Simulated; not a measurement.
**ZrGeS (PbFCl type): equation of state**

One table from this session's results is given with a row withheld; the runs are named, their logs left out.

Computed with an electronic-structure code (DFT PBE, scalar-relativistic, plane waves, PAW, unless a step's input says otherwise).

2 further runs of the same task are left out: 1 that didn't finish, 1 set aside as unsound or not needed. Runs told in other sessions of the task aren't counted.

**The starting structure**

Symmetry: P4/nmm, No. 129, tetragonal system. Conventional cell: a = 3.649 Å, b = 3.649 Å, c = 8.089 Å, α = 90.00°, β = 90.00°, γ = 90.00°. Zr (site symmetry 4mm) is surrounded by 5 S at 2.71 to 2.79 Å and 4 Ge at 2.88 Å. Ge (site symmetry -4m2) is surrounded by 4 Ge at 2.58 Å and 4 Zr at 2.88 Å. Around S (site symmetry 4mm) lie 5 Zr at 2.71 to 2.79 Å.

Structure file:

```
Zr Ge S
1.0
     3.64884    0.00000    0.00000
     0.00000    3.64884    0.00000
     0.00000    0.00000    8.08877
Zr Ge S
2 2 2
Direct
  0.50000 0.00000 0.27586
  0.00000 0.50000 0.72414
  0.00000 0.00000 0.00000
  0.50000 0.50000 0.00000
  0.50000 0.00000 0.62115
  0.00000 0.50000 0.37885
```

An earlier run at PBE left this cell at 17.949 Å³/atom and 0.00 GPa (8×8×4 mesh).

Volume factors to run: 0.980, 1.020, 0.960, 1.040, 1.070, 1.100, 0.945.

The first run:

input.yaml reads:

```yaml
crystal:
  lattice:
    - [3.6243482773, 0.0, 0.0]
    - [0.0, 3.6243482773, 0.0]
    - [0.0, 0.0, 8.034481714]
  atoms:
    - { symbol: Zr, position: [0.5, 0.0, 0.2758628248] }
    - { symbol: Zr, position: [0.0, 0.5, 0.7241371752] }
    - { symbol: Ge, position: [0.0, 0.0, 0.0] }
    - { symbol: Ge, position: [0.5, 0.5, 0.0] }
    - { symbol: S, position: [0.5, 0.0, 0.6211492702] }
    - { symbol: S, position: [0.0, 0.5, 0.3788507298] }
basis:
  ecutwfc: 420
  ecutrho_ratio: 4
kpoints:
  mp_grid: { grid: [8, 8, 4] }
hamiltonian:
  xc: pbe
scf:
  occupations: { method: gaussian, width: 0.05 }
output:
  forces: true
  stress: true
  eigenvalues: true
relax:
  f_tol: 0.01
  max_steps: 40
  cell: { stress_tol: 0.1, fix: [volume] }
```

Run with:

```bash
$ dft run input.yaml --threads 4 --pin off --max-ram 7168MiB --backend cpu --events-out ev --progress --plain --runs-dir out
```

Among the steps run: Scaling the volume by 0.980; Scaling the volume by 1.020; Volume × 0.960; At 1.040 of the relaxed volume; Volume × 1.070; Scaling the volume by 1.100; Scaling the volume by 0.945.

One of the session's tables, all rows but one given; the rest of the session is left out.

It belongs to the step «The fit». 

| volume (Å³/atom) | energy (meV/atom) | pressure (GPa) |
| --- | --- | --- |
| 16.962 | 22.45 | 7.67 |
| 17.231 | ? | ? |
| 17.590 | 2.78 | 2.52 |
| 17.949 | 0.00 | 0.00 |
| 18.308 | 2.57 | -2.26 |
| 18.667 | 9.93 | -4.28 |
| 19.205 | 28.87 | -6.92 |
| 19.744 | 55.96 | -9.13 |

**Question.** Estimate the row for volume (Å³/atom) = 17.231.

Worked estimate for «energy (meV/atom)». A straight line through the neighbours (16.962, 22.45) and (17.590, 2.78) gives 22.45 + (2.78 − 22.45) × (17.231 − 16.962) / (17.590 − 16.962) = 14.02; a parabola fitted to 3 rows on both sides gives 11.72.

The run gave: energy (meV/atom): 11.54; pressure (GPa): 5.34. In «energy (meV/atom)» the line misses by +2.48 and the parabola by +0.18.

Wall times with 6 atoms in the input, where recorded: PBE fixed-volume relaxation (7 runs), 12 to 23 s each; PBE single point, 28 s. They ran on 4 threads of Arm Neoverse V1. The times give a sense of scale, and aren't a controlled comparison. The hosts were shared, and the program was a development build.
